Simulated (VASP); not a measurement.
# GeH (P-3m1) in VASP: settings compared

Aim: see how the results for GeH move with the level of theory and the settings. Levels: rev-vdW-DF2, PBE+TS, vdW-DF-cx. Tasks: phonons.

Everything below comes from runs of VASP 6.6.1. Logs are shortened: lines on timing, memory, paths and dates and some standing lists are left out, and cuts for length are marked.

## 1. Starting point

Symmetry: P-3m1, No. 164, trigonal system. Conventional cell: a = 4.055 Å, b = 4.055 Å, c = 5.051 Å, α = 90.00°, β = 90.00°, γ = 120.00°. Around Ge (site symmetry 3m) lie 1 H at 1.55 Å. Around H (site symmetry 3m) lie 1 Ge at 1.55 Å.

Measurements of this composition are mostly on another form, of space group No. 186.

## 2. Phonons, rev-vdW-DF2

Input file POSCAR:

```
GeH
1.0
    4.0554640000      0.0000000000      0.0000000000
   -2.0277320000      3.5121350000      0.0000000000
    0.0000000000      0.0000000000      5.0508660000
Ge H
2 2
Direct
    0.3333330000      0.6666670000      0.5717690000
    0.6666670000      0.3333330000      0.4282310000
    0.3333330000      0.6666670000      0.8788050000
    0.6666670000      0.3333330000      0.1211950000
```

Input file INCAR.step1:

```
  AGGAC = 0.0
  ALGO = Fast
  EDIFF = 1E-8
  EDIFFG = -0.002
  ENCUT = 600
  GGA = MK
  IBRION = 2
  ISIF = 3
  ISMEAR = 0
  LASPH = True
  LCHARG = False
  LREAL = False
  LUSE_VDW = True
  LWAVE = False
  NELM = 60
  NSW = 40
  PARAM1 = 0.1234
  PARAM2 = 0.711357
  PREC = Accurate
  SIGMA = 0.05
  ZAB_VDW = -1.8867
```

Input file INCAR.step2:

```
  AGGAC = 0.0
  ALGO = Fast
  EDIFF = 1E-8
  ENCUT = 600
  GGA = MK
  IBRION = 6
  ISIF = 2
  ISMEAR = 0
  LASPH = True
  LCHARG = False
  LREAL = False
  LUSE_VDW = True
  LWAVE = False
  NELM = 60
  NFREE = 2
  NSW = 1
  PARAM1 = 0.1234
  PARAM2 = 0.711357
  POTIM = 0.015
  PREC = Accurate
  SIGMA = 0.05
  ZAB_VDW = -1.8867
```

Input file KPOINTS:

```
k-points
0
Gamma
  9 9 6
```

Potentials or basis: VASP PAW PBE potentials, release 64 (Ge_d, H).

Launch:

```
$ cat potpaw_PBE.64/Ge_d/POTCAR potpaw_PBE.64/H/POTCAR > POTCAR
$ cp INCAR.step1 INCAR
$ mpirun -np 1 vasp_std > vasp.out
$ cp CONTCAR POSCAR
$ cp INCAR.step2 INCAR
$ mpirun -np 1 vasp_std > vasp.out
```

OUTCAR:

```text
EDIFF = 1E-8
   ENCUT = 600
   GGA = MK
   IBRION = 6
   ISIF = 2
   ISMEAR = 0
   LASPH = True
   LREAL = False
   NELM = 60
   NFREE = 2
   NSW = 1
   POTIM = 0.015
   PREC = Accurate

 ion  position               nearest neighbor table
   1  0.333  0.667  0.573-   3 1.55   2 2.45   2 2.45   2 2.45
   2  0.667  0.333  0.427-   4 1.55   1 2.45   1 2.45   1 2.45
   3  0.333  0.667  0.882-   1 1.55
   4  0.667  0.333  0.118-   2 1.55

  LATTYP: Found a hexagonal cell.
 ALAT       =     4.0533868040
 C/A-ratio  =     1.2350928376

  Lattice vectors:

 A1 = (   4.0533868040,   0.0000000000,   0.0000000000)
 A2 = (  -2.0266934020,   3.5103360953,   0.0000000000)
 A3 = (   0.0000000000,   0.0000000000,   5.0063090098)

Analysis of symmetry for initial positions (statically):
=====================================================================
 Subroutine PRICEL returns:
 Original cell was already a primitive cell.

 Routine SETGRP: Setting up the symmetry group for a
 hexagonal supercell.

 Subroutine GETGRP returns: Found 12 space group operations
 (whereof 12 operations were pure point group operations)
 out of a pool of 24 trial point group operations.

The static configuration has the point symmetry D_3d.

Analysis of symmetry for dynamics (positions and initial velocities):
=====================================================================
 Subroutine PRICEL returns:
 Original cell was already a primitive cell.

 Routine SETGRP: Setting up the symmetry group for a
 hexagonal supercell.

 Subroutine GETGRP returns: Found 12 space group operations
 (whereof 12 operations were pure point group operations)
 out of a pool of 24 trial point group operations.

The dynamic configuration has the point symmetry D_3d.

 Subroutine INISYM returns: Found 12 space group operations
 (whereof 12 operations are pure point group operations),
 and found     1 'primitive' translations

----------------------------------------------------------------------------------------

                                     Primitive cell

  volume of cell :      71.2335

  direct lattice vectors                    reciprocal lattice vectors
     4.053386804  0.000000000  0.000000000     0.246707272  0.142436504  0.000000000
    -2.026693402  3.510336095  0.000000000     0.000000000  0.284873007  0.000000000
     0.000000000  0.000000000  5.006309010     0.000000000 -0.000000000  0.199747958

  length of vectors
     4.053386804  4.053386935  5.006309010     0.284873017  0.284873007  0.199747958

  position of ions in fractional coordinates (direct lattice)
     0.333333000  0.666667000  0.572668700
     0.666667000  0.333333000  0.427331300
     0.333333000  0.666667000  0.882481399
     0.666667000  0.333333000  0.117518601

  ion indices of the primitive-cell ions
   primitive index   ion index
                 1           1
                 2           2
                 3           3
                 4           4

----------------------------------------------------------------------------------------

 KPOINTS: k-points

Automatic generation of k-mesh.
 Grid dimensions read from file:
 generate k-points for:    9    9    6

 Generating k-lattice:

  Cartesian coordinates                     Fractional coordinates (reciprocal lattice)
     0.027411919  0.015826278  0.000000000     0.111111111 -0.000000000  0.000000000
[... 55 lines left out ...]
   LSORBIT =      F    spin-orbit coupling
   LASPH  =      T    aspherical Exc in radial PAW
   ENCUT  =  600.0 eV  44.10 Ry    6.64 a.u.   8.10  8.10 10.00*2*pi/ulx,y,z
   NELM   =     60;   NELMIN=  2; NELMDL=  0     # of ELM steps
   EDIFF  = 0.1E-07   stopping-criterion for ELM
   LREAL  =      F    real-space projection
   EDIFFG = 0.1E-06   stopping-criterion for IOM
   NSW    =     85    number of steps for IOM
   IBRION =      6    ionic relax: 0-MD 1-quasi-New 2-CG
   NFREE  =      2    steps in history (QN), initial steepest desc. (CG)
   ISIF   =      2    stress and relaxation
   ISYM   =      2    0-nonsym 1-usesym 2-fastsym
   POTIM  = 0.0150    time-step for ionic-motion
   TEBEG  =    0.0;   TEEND  =   0.0 temperature during run
   PSTRESS=    0.0 pullay stress
   NELECT =      30.0000    total number of electrons
   NUPDOWN=      -1.0000    fix difference up-down
   EMIN   =  10.00;   EMAX   =-10.00  energy-range for DOS
   EFERMI =   0.00;   METHOD = LEGACY
   ISMEAR =     0;   SIGMA  =   0.05  broadening in eV -4-tet -1-fermi 0-gaus
   EFERMI_NEDOS =   21; number of points for ismear=-14 and -15
   IALGO  =     68    algorithm
   IMIX   =      4    mixing-type and parameters
     AMIX     =   0.40;   BMIX     =  1.00
     AMIX_MAG =   1.60;   BMIX_MAG =  1.00
  volume/ion in A,a.u.               =      17.81       120.18
  Fermi-wavevector in a.u.,A,eV,Ry     =   1.227120  2.318921 20.487980  1.505824
  Thomas-Fermi vector in A             =   2.362096
   LORBIT       =      0    0 simple, 1 ext, 2 COOP (PROOUT), +10 PAW based schemes
   GGA     = MK    functional components
   LHFCALC =     F    Hartree Fock is set to
   AEXX    =    0.0000 exact exchange contribution
   IVDW_NL    =     1    kernel type
   BPARAM     = 6.3000
   IVDW    =     0    specifies the selected vdW correction
   LEPSILON=     F    determine dielectric tensor
   LRPA    =     F    only Hartree local field effects (RPA)
 finite differences with symmetry
 non-spin polarized calculation
 RMM-DIIS sequential band-by-band and
 Gauss-broadening in eV      SIGMA  =   0.05
  energy-cutoff  :      600.00
  volume of cell :       71.23
 maximum number of plane-waves:      2444
   NGX = 17   NGY = 17   NGZ = 19

--------------------------------------- Ionic step        1  -------------------------------------------

 number of electron      29.9999993 magnetization

 Free energy of the ion-electron system (eV)
  ---------------------------------------------------
  ext. energy  EPLUGINS =         0.00000000
  ---------------------------------------------------
  free energy    TOTEN  =        -9.30977194 eV

  energy without entropy =       -9.30977194  energy(sigma->0) =       -9.30977194

------------------------ aborting loop because EDIFF is reached ----------------------------------------

  FORCE on cell =-STRESS in cart. coord.  units (eV):
  Direction    XX          YY          ZZ          XY          YZ          ZX
  --------------------------------------------------------------------------------------
  -------------------------------------------------------------------------------------
  Total       -0.0063505     -0.0063505      0.0070386      0.0000000      0.0000000      0.0000000
  in kB       -0.1428349     -0.1428349      0.1583119      0.0000000      0.0000000      0.0000000
  external PRESSURE =      -0.0424526 kB  Pullay stress =       0.0000000 kB
[... 307 lines left out ...]
--------------------------------------- Ionic step        9  -------------------------------------------

 number of electron      29.9999994 magnetization

 Free energy of the ion-electron system (eV)
  ---------------------------------------------------
  ext. energy  EPLUGINS =         0.00000000
  ---------------------------------------------------
  free energy    TOTEN  =        -9.30806881 eV

  energy without entropy =       -9.30806881  energy(sigma->0) =       -9.30806881

 E-fermi :   1.5158     XC(G=0):  -8.3874

 val. band max:        1.2776398636   @ k =   0.0000   0.0000   0.5000
 cond. band min:       1.9974548124   @ k =   0.0000   0.0000   0.5000
 fundamental gap:      0.7198149488
 Fermi energy:         1.5157642971

 k-point     1 :       0.0000    0.0000    0.0000
  band No.  band energies     occupation
      1     -22.8162      2.00000
      2     -22.8162      2.00000
      3     -22.7454      2.00000
      4     -22.7454      2.00000
      5     -22.7212      2.00000
      6     -22.6693      2.00000
[... 505 lines left out ...]
      6     -22.6524      2.00000
[... 11 lines left out ...]
     18       6.2605      0.00000
     19       7.0553      0.00000

 [... further k-points ...]
[... 5 lines left out ...]
  --------------------------------------------------------------------------------------
  -------------------------------------------------------------------------------------
  Total       -0.0166583     -0.0166583      0.3539788      0.0000000      0.0000000      0.0000000
  in kB       -0.3746770     -0.3746770      7.9616575      0.0000000      0.0000000      0.0000000
  external PRESSURE =       2.4041011 kB  Pullay stress =       0.0000000 kB
[... 23 lines left out ...]
  energy  without entropy=       -9.3080688138  energy(sigma->0) =       -9.30806881

Total vdW correction in eV:      5.4414166

 INTERNAL STRAIN TENSORS FROM DISPLACED ATOMS
 ============================================

 INTERNAL STRAIN TENSOR FOR ION    1 for displacements in x,y,z  (eV/Angst):
          X           Y           Z          XY          YZ          ZX
  --------------------------------------------------------------------------------
  x     0.00000     0.00000     0.00000    -7.48648     0.00000    -5.67560
  y    -7.48648     7.48648    -0.00000    -0.00000    -5.67560     0.00000
  z    -5.64513    -5.64514    16.60505     0.00000    -0.00000     0.00000

 INTERNAL STRAIN TENSOR FOR ION    4 for displacements in x,y,z  (eV/Angst):
          X           Y           Z          XY          YZ          ZX
  --------------------------------------------------------------------------------
  x     0.00000     0.00000     0.00000     0.32509    -0.00000     2.39294
  y     0.32509    -0.32509     0.00000     0.00000     2.39294    -0.00000
  z    -0.69936    -0.69936    22.56617     0.00000     0.00000     0.00000

 Eigenvectors and eigenvalues of the dynamical matrix
 ----------------------------------------------------

   1 f  =   60.397618 THz   379.489425 2PiTHz 2014.647675 cm-1   249.784364 meV
             X         Y         Z           dx          dy          dz
     -0.000002  2.340225  2.866956     0.000000    0.000000    0.076395
      2.026695  1.170111  2.139353    -0.000000   -0.000000   -0.076395
     -0.000002  2.340225  4.417975    -0.000000   -0.000000   -0.702968
      2.026695  1.170111  0.588334     0.000000   -0.000000    0.702968
[... 71 lines left out ...]
  12 f/i=    0.010216 THz     0.064190 2PiTHz    0.340775 cm-1     0.042251 meV
             X         Y         Z           dx          dy          dz
     -0.000002  2.340225  2.866956    -0.000807    0.702224    0.000000
      2.026695  1.170111  2.139353    -0.000807    0.702224    0.000000
     -0.000002  2.340225  4.417975    -0.000095    0.082948    0.000000
      2.026695  1.170111  0.588334    -0.000095    0.082948    0.000000

 ELASTIC MODULI CONTR FROM IONIC RELAXATION (kBar)
 Direction    XX          YY          ZZ          XY          YZ          ZX
 --------------------------------------------------------------------------------
 XX        -209.2425     37.4130    -19.9306      0.0000   -138.2869      0.0000
 YY          37.4130   -209.2426    -19.9306     -0.0000    138.2869     -0.0000
 ZZ         -19.9306    -19.9306  -1607.4891      0.0000     -0.0000      0.0000
 XY           0.0000     -0.0000      0.0000   -123.3278     -0.0000   -138.2869
 YZ        -138.2869    138.2869     -0.0000     -0.0000   -268.4651      0.0000
 ZX           0.0000     -0.0000      0.0000   -138.2869      0.0000   -268.4649
 --------------------------------------------------------------------------------
```

It took 46 min on 1 thread of Intel Xeon Platinum 8488C (Sapphire Rapids), shared host; peak memory 0.85 GiB.

Results:

| Property | Result |
| --- | --- |
| Relaxed volume | 17.81 Å³/atom |
| Relaxed cell | a = 4.053 Å, b = 4.053 Å, c = 5.006 Å, α = 90.00°, β = 90.00°, γ = 120.00° |
| Space group after relaxing (to 0.05 Å) | P-3m1 (No. 164) |
| Highest phonon frequency at Γ, LO-TO splitting left out | 2015 cm⁻¹ |

Step by step:
```
step  energy change (eV)  largest force (eV/Å)  pressure (GPa)  volume (Å³)
   1              0.0000                0.0138           -0.05        71.94
   2              0.0000                0.0145           -0.04        71.89
   3             -0.0001                0.0215           -0.05        71.82
   4             -0.0001                0.0090            0.03        71.78
   5             -0.0001                0.0076            0.02        71.77
   6             -0.0001                0.0074            0.03        71.76
   7             -0.0001                0.0087            0.02        71.76
   8             -0.0001                0.0123           -0.01        71.78
   9             -0.0001                0.0097           -0.01        71.79
  10             -0.0001                0.0033           -0.04        71.79
  11             -0.0001                0.0132           -0.09        71.80
  12             -0.0001                0.0028           -0.05        71.79
  13             -0.0001                0.0020           -0.05        71.78
  14             -0.0001                0.0005           -0.04        71.73
  15             -0.0002                0.0054           -0.02        71.64
  16             -0.0002                0.0154            0.03        71.44
  17             -0.0002                0.0106            0.02        71.42
  18             -0.0002                0.0163            0.00        71.36
  19             -0.0002                0.0138            0.00        71.33
  20             -0.0002                0.0075           -0.01        71.27
  21             -0.0002                0.0053           -0.02        71.24
  22             -0.0003                0.0022           -0.01        71.23
  23             -0.0003                0.0017            0.00        71.23
```

Final structure:
```
Ge H
1.0
     4.05339    0.00000    0.00000
    -2.02669    3.51034    0.00000
     0.00000    0.00000    5.00631
Ge H
2 2
Direct
  0.33333 0.66667 0.57267
  0.66667 0.33333 0.42733
  0.33333 0.66667 0.88248
  0.66667 0.33333 0.11752
```

Phonon frequencies in cm⁻¹ (negative: imaginary):
| q point | frequencies |
| --- | --- |
| (0.000, 0.000, 0.000) | 0 0 0 222 288 288 450 450 677 677 1997 2015 |

Caveat: the PAW data sets were made with another functional, which shifts forces and pressure a little.

[end of part 1 of 2]
